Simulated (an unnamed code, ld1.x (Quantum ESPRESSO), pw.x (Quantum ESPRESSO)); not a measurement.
# From atom to crystal: PAW potential for B

ld1.x (Quantum ESPRESSO) 7.5 input, shortened:

```
&input
   title='B', zed=5., rel=1, dft='PW', iswitch=3,
   config='[He] 2s1 2p0'
 /
 &inputp
   pseudotype=3, lpaw=.true., tm=.true., lloc=-1, rcloc=1.90,
   nlcc=.true., new_core_ps=.true., rcore=0.95,
   which_augfun='BESSEL', rmatch_augfun=1.15
 /
4
2S  1  0   1.00   0.00  1.00  1.35  0.0
2S  1  0   0.00  -0.65  1.00  1.35  0.0
2P  2  1   0.00   0.00  2.15  2.85  0.0
2P  2  1   0.00  -1.05  2.15  2.85  0.0
 &test
   configts(1)='2s1 2p0'
 /
```

Crystal test: diamond B in pw.x 7.5, no spin, 11³ k-points, Fermi–Dirac smearing 0.01 Ry, cutoffs 40/320 Ry. The lattice is a test structure that the element need not adopt, and mesh and smearing are coarse.

pw.x input:

```
&control
  calculation='scf', prefix='x', pseudo_dir='./', outdir='./tmp', tstress=.true., disk_io='none'
/
&system
  ibrav=0, nat=2, ntyp=1, ecutwfc=40, ecutrho=320, nbnd=10,
  occupations='smearing', smearing='fd', degauss=0.01
/
&electrons
  conv_thr=1e-09, mixing_beta=0.4, electron_maxstep=70
/
ATOMIC_SPECIES
B 1.0 B.UPF
CELL_PARAMETERS angstrom
  0.00000000 2.00183166 2.00183166
  2.00183166 0.00000000 2.00183166
  2.00183166 2.00183166 0.00000000
ATOMIC_POSITIONS crystal
B 0.0000 0.0000 0.0000
B 0.2500 0.2500 0.2500
K_POINTS automatic
11 11 11 0 0 0
```

```bash
pw.x < B.scf.in > B.scf.out
```

**Question.** How does the run end?

**Answer.** Failed (cdiaghg: S matrix not positive definite). The largest radius (2.85 bohr) exceeds half the bond length (1.64 bohr), so the spheres overlap, which is one possible source of error among others. Atomic configuration tests: test run stopped at test 1 of 9 (negative rho). The log shows:

```
Message from routine setup:
     using ibrav=0 with symmetry is DISCOURAGED, use correct ibrav instead
     lattice parameter (alat)  =       5.3498  a.u.
     unit-cell volume          =     108.2703 (a.u.)^3
     number of electrons       =         6.00
     number of Kohn-Sham states=           10
     kinetic-energy cutoff     =      40.0000  Ry
     charge density cutoff     =     320.0000  Ry
     scf convergence threshold =      1.0E-09
     Exchange-correlation= SLA  PW   NOGX NOGC
     number of k points=    56  Fermi-Dirac smearing, width (Ry)=  0.0100
     iteration #  1     ecut=    40.00 Ry     beta= 0.40
     Error in routine cdiaghg (40):
     S matrix not positive definite
```
